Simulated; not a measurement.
**Y started on an Al site and Y started on an Al site, 4.38 Å apart on the ideal sites in zincblende AlN, 64 atoms, charge 0**

All numbers come from an electronic-structure code (PAW, plane waves, no spin–orbit coupling) at the single k point (¼, ¼, ¼) without its symmetry partners. The atoms were relaxed with PBEsol in a fixed cell; other functionals are single points on those atoms unless said otherwise. The valence top and gap of the host come from its small cell on a dense mesh, with the band extrema sought between the mesh points, lined up by the mean potential, PBEsol gap 3.19 eV, HSE06 gap 4.55 eV, r²SCAN gap 3.94 eV.

Relaxed structure:

```
CELL_PARAMETERS angstrom
8.75544 0.00000 0.00000
0.00000 8.75544 0.00000
0.00000 0.00000 8.75544
ATOMIC_POSITIONS crystal
Al 0.00012 0.99991 0.99984
Al 0.99982 0.00007 0.50020
Al 0.99981 0.50031 0.99998
Al 0.50012 0.99995 0.99987
Al 0.49983 0.00000 0.50019
Al 0.49982 0.50029 0.99993
Al 0.25010 0.24820 0.00005
Al 0.24992 0.23933 0.50047
Al 0.24991 0.75208 0.99986
Al 0.24959 0.76048 0.50008
Al 0.75013 0.24821 0.00009
Al 0.74984 0.23935 0.50045
Al 0.74990 0.75209 0.99984
Al 0.74967 0.76048 0.50010
Al 0.25016 0.00022 0.24811
Al 0.24988 0.99994 0.75198
Al 0.24988 0.50051 0.23926
Al 0.24962 0.50021 0.76040
Al 0.75011 0.00016 0.24810
Al 0.74992 0.99993 0.75198
Al 0.74989 0.50058 0.23929
Al 0.74963 0.50022 0.76040
Al 0.00241 0.24405 0.24398
Al 0.99800 0.24426 0.75622
Al 0.99807 0.75632 0.24419
Al 0.00189 0.75554 0.75544
Al 0.50244 0.24414 0.24399
Al 0.49802 0.24423 0.75621
Al 0.49800 0.75626 0.24418
Al 0.50189 0.75559 0.75547
Y 0.99877 0.49901 0.49896
Y 0.49873 0.49912 0.49904
N 0.12618 0.12172 0.12162
N 0.12210 0.12231 0.62682
N 0.12213 0.62693 0.12220
N 0.14180 0.64128 0.64116
N 0.62619 0.12175 0.12167
N 0.62211 0.12226 0.62682
N 0.62212 0.62692 0.12219
N 0.64184 0.64135 0.64123
N 0.37820 0.37380 0.12231
N 0.35800 0.35838 0.64240
N 0.37407 0.87869 0.12161
N 0.37764 0.87813 0.62665
N 0.87820 0.37381 0.12237
N 0.85797 0.35838 0.64239
N 0.87407 0.87870 0.12160
N 0.87768 0.87815 0.62667
N 0.37826 0.12245 0.37371
N 0.37405 0.12166 0.87863
N 0.35797 0.64244 0.35831
N 0.37768 0.62677 0.87801
N 0.87816 0.12245 0.37371
N 0.87407 0.12167 0.87865
N 0.85807 0.64248 0.35833
N 0.87767 0.62678 0.87804
N 0.14291 0.35866 0.35861
N 0.12221 0.37371 0.87850
N 0.12225 0.87866 0.37360
N 0.12591 0.87824 0.87816
N 0.64289 0.35880 0.35866
N 0.62223 0.37368 0.87852
N 0.62223 0.87856 0.37361
N 0.62592 0.87829 0.87818
```

Chemical potentials μ are those of reference phases of the elements at zero temperature by the same functional (the usual solids, diamond for C, grey Sn, and the molecules H2, N2, O2, F2, Cl2, Br2 and S8).

```csv
functional,E(defect) − E(host) − Σ nμ + q·E_VBM (eV),monopole (eV),alignment (eV),formation energy at E_F = VBM (eV),moment (μB),"wall time, shared host"
PBEsol,3.04,0.00,0.00,3.04,0 (no spin),12 s (relaxation)
```

Q: Estimate the formation energy and moment that HSE06 gives on these atoms.

A: 3.27 eV at E_F = VBM, moment 0 (no spin). r²SCAN gives 3.38 eV.

HSE06 one-electron levels near the gap (the ten most localised at most), from the host's valence top:

```
level (eV)  spin  filling  atoms sharing it  element of the atom with most weight
     -0.22  both     2.00              25.4                                spread
     -0.19  both     2.00              36.0                                spread
     -0.14  both     2.00              33.9                                spread
     -0.01  both     2.00              32.3                                spread
      0.11  both     2.00              12.2                                     N
      0.17  both     2.00              13.0                                     N
      0.31  both     2.00              19.9                                spread
      0.34  both     2.00              21.1                                spread
      0.38  both     2.00              15.1                                     N
      0.38  both     2.00              20.9                                spread
```

r²SCAN one-electron levels near the gap (the ten most localised at most), from the host's valence top:

| level (eV) | spin | filling | atoms sharing it | element of the atom with most weight |
| --- | --- | --- | --- | --- |
| -0.16 | both | 2.00 | 36.1 | spread |
| -0.15 | both | 2.00 | 35.3 | spread |
| -0.08 | both | 2.00 | 27.2 | spread |
| 0.02 | both | 2.00 | 32.2 | spread |
| 0.18 | both | 2.00 | 10.9 | N |
| 0.25 | both | 2.00 | 12.4 | N |
| 0.36 | both | 2.00 | 18.3 | N |
| 0.40 | both | 2.00 | 19.9 | spread |
| 0.43 | both | 2.00 | 20.2 | spread |
| 0.44 | both | 2.00 | 14.3 | N |

All elements are taken at their own reference at once; growth conditions shift these energies, within the limits that competing phases set.

One k point and a cell of this size can leave errors of several tenths of an eV in such numbers.

Wall-clock times, where recorded: PBEsol single point (5 runs), 0.7 to 13 s each on 7 to 8 threads, plus one NVIDIA GB300 GPU for 2 of the runs; r2SCAN single point (6 runs), 0.7 to 18 s each on 7 to 8 threads, plus one NVIDIA GB300 GPU for 2 of the runs; PBEsol relaxation (64 atoms), 12 s on 8 threads; HSE06 single point (6 runs), 7 s to 1.8 min each on 7 to 8 threads, plus one NVIDIA GB300 GPU for 2 of the runs. They ran on 7 to 8 threads of Arm Neoverse V2 or Intel Xeon 6975P-C (where recorded), plus one NVIDIA GB300 GPU for 6 of the runs. Each time covers all that its run computed. Some machines were shared with other jobs. The program was a development build.
